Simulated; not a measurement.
Theory: DFT PBE, scalar-relativistic, plane waves, PAW. Settings: cutoff 420 eV, Γ-centred meshes spaced at most about 0.3 Å⁻¹, and about 0.25 Å⁻¹ or finer for metals (2π included), Gaussian smearing. No spin polarisation.

Temperature and zero-point effects are left out.

Compare these two cells of Zr2SeS2, each relaxed at this level.

A.

Space group I4/mmm (No. 139). a = 4.673 Å, b = 4.673 Å, c = 9.695 Å, α = 90.00°, β = 90.00°, γ = 90.00°
| atom | site | symmetry | x | y | z |
| --- | --- | --- | --- | --- | --- |
| Zr | 4d | -4m2 | 0.5000 | 0.0000 | 0.2500 |
| Se | 2a | 4/mmm | 0.0000 | 0.0000 | 0.0000 |
| S | 4e | 4mm | 0.0000 | 0.0000 | 0.3501 |

B.

Space group P-3m1 (No. 164). a = 4.358 Å, b = 4.358 Å, c = 6.441 Å, α = 90.00°, β = 90.00°, γ = 120.00°
| atom | site | symmetry | x | y | z |
| --- | --- | --- | --- | --- | --- |
| Zr | 2d | 3m. | 0.3333 | 0.6667 | 0.7183 |
| Se | 1a | -3m. | 0.0000 | 0.0000 | 0.0000 |
| S | 2d | 3m. | 0.3333 | 0.6667 | 0.3245 |

Question: Which form is favoured at zero pressure, and by what margin per atom?

Answer: B is lower, by 36 meV/atom. A has space group I4/mmm (No. 139), 21.2 Å³/atom and no gap on its mesh; B has space group P-3m1 (No. 164), 21.2 Å³/atom and no gap. Counting S or Se atoms around Zr (for each partner element, those within 1.25 times its shortest distance or 1.15 times the sum of covalent radii, where it is the nearest in units of that sum or under 1.3; a plus sign parts groups by distance over the sum of covalent radii), A has Zr 4+4 and B has Zr 4+3. In A, Zr is surrounded by 4 S at 2.53 Å, 4 Zr at 3.30 Å and 4 Se at 3.37 Å; Se is surrounded by 8 Zr at 3.37 Å, 2 S at 3.39 Å and 8 S at 3.61 Å; S has 4 Zr at 2.53 Å, 1 S at 2.91 Å, 1 Se at 3.39 Å and 4 Se at 3.61 Å. In B, Zr is surrounded by 4 S at 2.53–2.54 Å and 3 Se at 3.10 Å; Se is surrounded by 6 Zr at 3.10 Å and 6 S at 3.27 Å; around S lie 4 Zr at 2.53–2.54 Å and 3 Se at 3.27 Å. Both come from invented guesses. The lowest form computed isn't among them: it has space group P-6m2 (No. 187), 23.3 Å³/atom and lies 163 meV/atom below the best shown.

Cells relaxed within their symmetry can be saddle points. Some types were kept out of the candidates beforehand, so the set may lack a known form.
